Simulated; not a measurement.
## Energy ranking of ScGaTeSe₂ structures

The calculation used DFT PBE, scalar-relativistic, plane waves, PAW. Settings: cutoff 420 eV, Γ-centred meshes spaced at most about 0.3 Å⁻¹, and about 0.25 Å⁻¹ or finer for metals (2π included), Gaussian smearing. Spin is collinear in cells that carry moments; the others ran without spin or lost their moments.

Energies over the elements count from the elements' standard structures at the same level, with no fitted energy shifts.

All energies are static (0 K, no zero-point motion). The comparison covers the computed candidates alone. Weakly bound directions are ill-defined at this level, which has no dispersion term (P3m1, P-6m2 at 32.6 Å³/atom), and this can change margins and order among such cells. These runs have no spin–orbit coupling, which can matter for Te. The reference forms of Se and Te are held partly by dispersion forces, which this level lacks. Another magnetic order may lie lower.

Invented guesses were relaxed alike, and ends that match in structure, energy and magnetic state were merged. ΔE counts from the first row. Coordination counts Se or Te atoms around Ga and Sc (for each partner element, those within 1.25 times its shortest distance or 1.15 times the sum of covalent radii, where it is the nearest in units of that sum or under 1.3; a plus sign parts groups by distance over the sum of covalent radii; the shortest distance is added where it exceeds 1.18 times the sum of covalent radii). The ends were matched against large subsets of the Crystallography Open Database and the Materials Project, so a missing match doesn't prove that a structure is unreported.

| # | reached from | type and space group | atoms | Å³/atom | coordination | ΔE (meV/atom) | gap on mesh (eV) | moments | in databases |
| --- | --- | --- | --- | --- | --- | --- | --- | --- | --- |
| 1 | NaLiZnS2 type (P3m1) | P3m1 (No. 156) | 5 | 28.0 | Sc 6, Ga 6 | 0 | 0.00 | none | no match |
| 2 | random cell | P-6m2 (No. 187) | 5 | 32.6 | Sc 6, Ga 3 | 467 | 0.00 | none | no match |
| 3 | random cell | P-6m2 (No. 187) | 5 | 25.2 | Sc 2+6, Ga 6 from 3.2 Å | 743 | 0.00 | none | no match |
| 4 | random cell | P4/mmm (No. 123) | 5 | 33.0 | Sc 2, Ga 8 from 3.8 Å | 837 | 0.00 | none | no match |
| 5 | ErBPd2Rh type (P4/mmm) | P4/mmm (No. 123) | 5 | 30.8 | Sc 8 from 3.8 Å, Ga 2 | 1239 | 0.00 | parallel, 0.9 μB | no match |

The lowest: Space group P3m1 (No. 156), trigonal, a = 3.902 Å, c = 10.607 Å. Sc is surrounded by 3 Se at 2.61 Å and 3 Te at 3.04 Å; Ga is surrounded by 3 Se at 2.55 Å and 3 Te at 3.05 Å; around Te lie 3 Sc at 3.04 Å and 3 Ga at 3.05 Å; Se on its first site is surrounded by 3 Sc at 2.61 Å; Se on its second site has 3 Ga at 2.55 Å. Its energy over the elements is −0.89 eV/atom. It lies below the elements, which doesn't yet make it stable against other compounds or structures. An observed structure of this formula, if there is one, may be missing.

```
Sc Ga Te Se
1.0
     3.90187    0.00000    0.00000
    -1.95094    3.37912    0.00000
     0.00000    0.00000   10.60724
Sc Ga Te Se
1 1 1 2
Direct
  0.00000 0.00000 0.80933
  0.66667 0.33333 0.19546
  0.33333 0.66667 0.00223
  0.66667 0.33333 0.68559
  0.00000 0.00000 0.30739
```

The second: Space group P-6m2 (No. 187), hexagonal, a = 4.402 Å, c = 9.724 Å. Sc is surrounded by 6 Se at 2.92 Å; Ga is surrounded by 3 Te at 2.54 Å; Te has 3 Ga at 2.54 Å and 2 Se at 3.43 Å; around Se lie 1 Se at 2.86 Å, 3 Sc at 2.92 Å and 1 Te at 3.43 Å. Counting Se or Te atoms around Ga and Sc, the first has Sc 6, Ga 6 and the second has Sc 6, Ga 3. Cells relaxed within their symmetry can be saddle points. Some structure types and database cells were kept out of the candidates from the start, so a known form may be missing.
